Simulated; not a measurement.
**Formation energy of MgCu2-type SrIr2**

Method: r²SCAN, scalar-relativistic; no spin polarisation; PAW, 500 eV, 6×6×6 k-mesh, Gaussian smearing of 0.05 eV; PAW files: the program's generated set soft_2.

The compound is reported in the structure type of the start.

Symmetry: Fd-3m, No. 227, cubic system. Conventional cell: a = 7.694 Å, b = 7.694 Å, c = 7.694 Å, α = 90.00°, β = 90.00°, γ = 90.00°. Sr (site symmetry -43m) is surrounded by 12 Ir at 3.19 Å and 4 Sr at 3.33 Å. Around Ir (site symmetry -3m) lie 6 Ir at 2.72 Å. (Shells end 15 % past the nearest neighbour.)

The elements were computed in their standard states with the same datasets, cutoff and functional. Total energies depend on the potentials used, so only differences within one code and one set of settings carry meaning.

Energy of the relaxed cell (6 atoms, smearing extrapolated to zero): -54907.087 eV. Elements, in eV/atom: Sr -3555.110, Ir -11948.725.

Task: What is the formation energy?

Result: [-54907.087 − (2 × -3555.110 + 4 × -11948.725)] / 6 = -0.33 eV/atom, or -32 kJ per mole of atoms.

The value is for 0 K, without zero-point energy. A negative value shows stability against the elements alone, not against other compounds or structures.

Spin–orbit coupling, which matters for such heavy elements, is left out.

Timing: the r2SCAN single point behind this (6 atoms in its input) took 19 s of wall time on 4 threads of Intel Xeon Platinum 8488C (Sapphire Rapids), with a peak memory of 1 GiB. The command was `dft run input.yaml --threads 4 --pin off --max-ram 7168MiB --backend cpu --events-out ev --progress --plain --runs-dir out`. The host was shared, and the program was a development build.
